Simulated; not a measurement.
Theory: DFT PBE, scalar-relativistic, plane waves, PAW. All cells share a 420 eV cutoff and Γ-centred k meshes spaced at most about 0.3 Å⁻¹ (about 0.25 or finer for metals, 2π included). No spin polarisation.

Each guess is relaxed in cell and atoms at zero pressure, on a coarse mesh first where it starts far from rest and then on a converged one. The steps can't lower the symmetry of the start, but it can rise. Energies are static (0 K, no zero-point motion).

Two unrelaxed guesses for AlB2Ru2:

Guess 1.

Space group I4/mmm (No. 139). a = 3.574 Å, b = 3.574 Å, c = 8.948 Å, α = 90.00°, β = 90.00°, γ = 90.00°
```tsv
atom	site	symmetry	x	y	z
Al	2a	4/mmm	0.0000	0.0000	0.0000
B	4e	4mm	0.5000	0.5000	0.1204
Ru	4d	-4m2	0.0000	0.5000	0.2500
```

Guess 2.

Space group P6mm (No. 183). a = 3.243 Å, b = 3.243 Å, c = 6.984 Å, α = 90.00°, β = 90.00°, γ = 120.00°
| atom | site | symmetry | x | y | z |
| --- | --- | --- | --- | --- | --- |
| Al | 1a | 6mm | 0.0000 | 0.0000 | 0.0385 |
| B | 2b | 3m. | 0.3333 | 0.6667 | 0.6241 |
| Ru | 1a | 6mm | 0.0000 | 0.0000 | 0.6024 |
| Ru | 1a | 6mm | 0.0000 | 0.0000 | 0.3784 |

**Question.** Where do they end, and which end is lower?

**Answer.** Guess 1 ends lower, by 0.50 eV/atom. Guess 1: I4/mmm at 11.4 Å³/atom → I4/mmm at 11.5 Å³/atom; Guess 2: P6mm at 12.7 Å³/atom → P6mm at 11.8 Å³/atom. Counting B atoms around Al and Ru (those within 1.25 times the shortest such distance or 1.15 times the sum of covalent radii, 1.27 where that leaves under three; a plus sign parts nearer from farther groups; the shortest distance is added where it exceeds 1.18 times the sum of covalent radii; a slash parts the counts of unlike sites), the end of guess 1 has Al 8+2 from 2.8 Å, Ru 4 and the end of guess 2 has Al 6, Ru 6/12+12 from 4.3 Å. The end of guess 1 holds B–B pairs (shortest 1.75 Å); the end of guess 2 holds B–B nets (shortest 1.67 Å). End of guess 1. Conventional cell: a = 3.771 Å, c = 8.074 Å. Around Al lie 8 Ru at 2.76 Å, 8 B at 2.81 Å and 2 B at 3.16 Å; B is surrounded by 1 B at 1.75 Å, 4 Ru at 2.21 Å, 4 Al at 2.81 Å and 1 Al at 3.16 Å; Ru has 4 B at 2.21 Å, 4 Ru at 2.67 Å and 4 Al at 2.76 Å. End of guess 2. Conventional cell: a = 2.901 Å, c = 8.114 Å. Al has 6 B at 2.34 Å and 1 Ru at 2.46 Å; B has 3 B at 1.67 Å, 3 Ru at 2.34 Å and 3 Al at 2.34 Å; Ru on its first site is surrounded by 6 B at 2.34 Å and 1 Ru at 2.37 Å; 1 more site not described.

Ends held by symmetry can be saddle points.
